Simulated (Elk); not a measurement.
**A metal with nuclear charge 29.54 (Cu–Zn)**

In a virtual crystal each site holds one averaged atom with a fractional nuclear charge, a model of a random alloy or of doping without local disorder.

Elk 11.2.3 (with local patches), all-electron APW+lo, PBE, scalar-relativistic bands, R·Kmax = 7.5, lmax = 8, energies extrapolated to zero smearing, Fermi–Dirac smearing of 0.054 eV, spheres of 2.38 bohr, meshes bcc 18×18×18, fcc 17×17×17, hcp 16×16×9; all structures at 14.36 Å³/atom, hcp at c/a = 1.62. For eight real non-magnetic metals such differences agreed with a second LAPW code within 2 meV/atom on the same meshes, but the meshes themselves leave up to 10 meV/atom. N(EF) comes from the interpolated density of states. The volume was set, not relaxed.

(1) Which structure is lowest at this volume?

Answers

(1) hcp, 5 meV/atom below fcc, too close to call on these meshes:

```json
{"structure": "bcc", "E − E(bcc, no spin) (meV/atom)": "0.0", "N(EF), interpolated DOS (states/eV/atom)": "0.24"}
{"structure": "fcc", "E − E(bcc, no spin) (meV/atom)": "-13.9", "N(EF), interpolated DOS (states/eV/atom)": "0.26"}
{"structure": "hcp", "E − E(bcc, no spin) (meV/atom)": "-18.5", "N(EF), interpolated DOS (states/eV/atom)": "0.30"}
```

Time and hardware: 3 timed runs behind this needed 11 to 27 s of wall time each, on one thread of Intel Xeon 6975P-C (Granite Rapids). Launch command: `OMP_NUM_THREADS=1 elk`. The hosts were shared with other jobs, which can slow a run.
